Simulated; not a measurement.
Level of theory: DFT PBE, scalar-relativistic, plane waves, PAW. All cells share a 420 eV cutoff and Γ-centred k meshes spaced at most about 0.3 Å⁻¹ (about 0.25 or finer for metals, 2π included). No spin polarisation.

Temperature and zero-point effects are left out.

Compare these two cells of MgZnTe₃, each relaxed at this level.

A.

```
CELL_PARAMETERS angstrom
5.33475 0.00000 0.00000
0.00000 5.33475 0.00000
0.00000 0.00000 5.33475
ATOMIC_POSITIONS crystal
Mg 0.00000 0.00000 0.00000
Zn 0.50000 0.50000 0.50000
Te 0.00000 0.50000 0.50000
Te 0.50000 0.50000 0.00000
Te 0.50000 0.00000 0.50000
```

B.

```
CELL_PARAMETERS angstrom
5.58636 0.00000 0.00000
0.00000 5.58636 0.00000
0.00000 0.00000 5.55826
ATOMIC_POSITIONS crystal
Mg 0.00000 0.00000 0.73320
Zn 0.50000 0.50000 0.47442
Te 0.50000 0.00000 0.64042
Te 0.00000 0.50000 0.64042
Te 0.50000 0.50000 0.00002
```

Task: Which form is favoured at zero pressure, and by what margin per atom?

Result: B is lower, by 0.31 eV/atom. A has the cubic perovskite type, space group Pm-3m (No. 221), 30.4 Å³/atom and no gap on its mesh; B has space group P4mm (No. 99), 34.7 Å³/atom and no gap. Counting Te atoms around Mg and Zn (those within 1.25 times the shortest such distance or 1.15 times the sum of covalent radii, 1.27 where that leaves under three; a plus sign parts nearer from farther groups; the shortest distance is added where it exceeds 1.18 times the sum of covalent radii), A has Mg 12 from 3.8 Å, Zn 6 and B has Mg 4, Zn 1+5. The lower one is the more open, so pressure narrows the difference. Both come from invented guesses. The lowest form computed isn't among them: it has space group R32 (No. 155), 32.2 Å³/atom and lies 157 meV/atom below the best shown.

Spin–orbit coupling, which can matter for Te, is left out. Cells relaxed within their symmetry can be saddle points. Some types were kept out of the candidates beforehand, so the set may lack a known form.
